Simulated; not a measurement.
A crystal relaxed with r2SCAN in a PAW code has space group Cm (No. 8) and a = 7.927 Å, b = 4.327 Å, c = 7.524 Å, β = 108.3°.

```tsv
atom	site	x	y	z
Xx	2a	0.4844	0.0000	0.4967
Te	2a	0.2951	0.5000	0.2780
Sn	2a	0.4986	0.5000	0.9972
Te	2a	0.2849	0.0000	0.7491
```

The r2SCAN gap is indirect, 0.56 eV (k = (0.201, 0.378, -0.177) to Γ), below the direct gap of 0.65 eV at Γ. A second conduction valley, at L₂, lies only 7 meV higher, so their order isn't settled. HSE06 gives an indirect gap of 0.71 eV, from k = (0.201, 0.378, -0.177) to L₂; the least direct gap is 0.82 eV at Γ. A second conduction valley, at Γ, lies only 3 meV higher, so their order isn't settled. With PBE0 the valence top lies at k = (0.201, 0.378, -0.177) and the conduction bottom at Γ, 1.20 eV higher; the smallest vertical gap, at Γ, is 1.33 eV. A second conduction valley, at L₂, lies only 7 meV higher, so their order isn't settled. Meshes: r2SCAN 8×8×4, HSE06 6×6×4, PBE0 6×6×4.

Task: Which element is Xx?
A. C
B. Ge
C. Pb
D. Si

Result: B. Xx is Ge: a 4-atom cell of SnGeTe2 built on rhombohedral GeTe (relaxed group Cm). Around Ge lie 3 Te at 2.83–2.84 Å; around Te lie 2 Ge at 2.84 Å and 3 Sn at 3.03–3.40 Å; around Sn lie 6 Te at 3.01–3.40 Å; around Te lie 1 Ge at 2.83 Å and 3 Sn at 3.01–3.36 Å.

Values at 0 K without nuclear motion; spin polarisation is off, and the phase may be a hypothetical one.

Spin-orbit coupling is left out, which matters wherever the heavy atoms make up the band edges.

Where an edge lies off the special points, it is a point of the mesh or the k point where a search put PBE's edge or least direct gap, reused for the other functionals, whose own edges may lie a little apart.

Coordinates of k points refer to the reciprocal vectors of the primitive cell of the runs.

Wall time of the runs with 4 atoms in the input: PBE band structure, 21 s on 2 threads; r2SCAN single point, 30 s on 2 threads; PBE relaxation, 69 s on 2 threads; r2SCAN relaxation, 97 s on 2 threads; PBE0 single point, 2.1 min on one NVIDIA H100 GPU, with 2 threads; HSE06 single point, 2.2 min on one NVIDIA H100 GPU, with 2 threads. They ran on 2 threads of AMD EPYC 7R13 (Zen 3), plus one NVIDIA H100 GPU for 2 of the runs. Each time covers all that its run computed. The hosts were shared, so the times are rough. The program was a development build.
